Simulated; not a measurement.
# HgClI: the cell at several levels of theory

The task here is to estimate one member of a computed series from the others.

Code: an electronic-structure code. PAW datasets, plane waves, zero pressure. No spin polarisation. The prototype was imposed, so other structures may be more stable.

## The cell

In-plane lattice: a = 3.712 Å, b = 3.712 Å, γ = 120.0°; thickness between the outer nuclei 3.02 Å. Near Hg stand 3 Cl at 2.62 Å and 3 I at 2.62 Å; near Cl stand 3 Hg at 2.62 Å; near I stand 3 Hg at 2.62 Å.

Structure file:

```cif
data_structure
_symmetry_space_group_name_H-M 'P 1'
_symmetry_Int_Tables_number 1
_cell_length_a 3.7120
_cell_length_b 3.7120
_cell_length_c 18.0000
_cell_angle_alpha 90.000
_cell_angle_beta 90.000
_cell_angle_gamma 120.000
_cell_volume 214.80
loop_
_atom_site_label
_atom_site_type_symbol
_atom_site_fract_x
_atom_site_fract_y
_atom_site_fract_z
_atom_site_occupancy
Hg1 Hg 0.00000 0.00000 0.50000 1
Cl1 Cl 0.33333 0.66667 0.58380 1
I1 I 0.66667 0.33333 0.41620 1
```
Two periodic directions, a and b.

Set-up of the first run:

Contents of input.yaml:

```yaml
crystal:
  lattice:
    - [3.71204614, 0.0, 0.0]
    - [-1.85602307, 3.2147262573, 0.0]
    - [0.0, 0.0, 18.0]
  atoms:
    - { symbol: Hg, position: [0.0, 0.0, 0.5] }
    - { symbol: Cl, position: [0.3333333333, 0.6666666667, 0.5837969727] }
    - { symbol: I, position: [0.6666666667, 0.3333333333, 0.4162030273] }
  periodic: [true, true, false]
kpoints:
  mp_grid: { grid: [12, 12, 1] }
hamiltonian:
  xc: pbe
scf:
  occupations: { method: fermi_dirac, width: 0.02 }
relax:
  f_tol: 0.005
  cell: {}
```

Launch:

```
$ dft run input.yaml --threads 4 --pin off --max-ram 5529MiB --backend cpu --events-out ev --progress --plain --runs-dir out
```

Steps of the session up to this table: Relaxing with PBE; Relaxing with r2SCAN; Relaxing with PBEsol; Relaxation with LDA; HSE06: cell and atoms.

One of the session's tables, all rows but one given; the rest of the session is left out.

| level | a (Å) | area (Å²/atom) |
| --- | --- | --- |
| PBE | 4.212 | 5.121 |
| r2SCAN | 4.160 | 4.995 |
| PBEsol | 4.106 | 4.868 |
| LDA | ? | ? |
| HSE06 | 4.165 | 5.008 |

**Question.** Estimate the row for LDA.

The run gave: a (Å): 4.044; area (Å²/atom): 4.722. In the column «a (Å)» it is the lowest.

LDA gives the smallest cell and PBE the largest; they differ by 8.5 % in area, a mean of 4.1 % in length. The meshes differ: PBE 12×12×1, r2SCAN 6×6×1, PBEsol 6×6×1, LDA 6×6×1, HSE06 6×6×1.

Caveats from the session: Warnings in the runs' records: slab cell height set, xc potential rough in thin density.

Wall-clock times with 3 atoms in the input: LDA relaxation, 13 s; PBEsol relaxation, 13 s; r2SCAN relaxation, 36 s; PBE relaxation, 50 s; HSE06 relaxation, 9.4 min. They ran on 4 threads of Arm Neoverse V2. Each time covers all that its run computed. The hosts were shared with other jobs. The program was a development build.
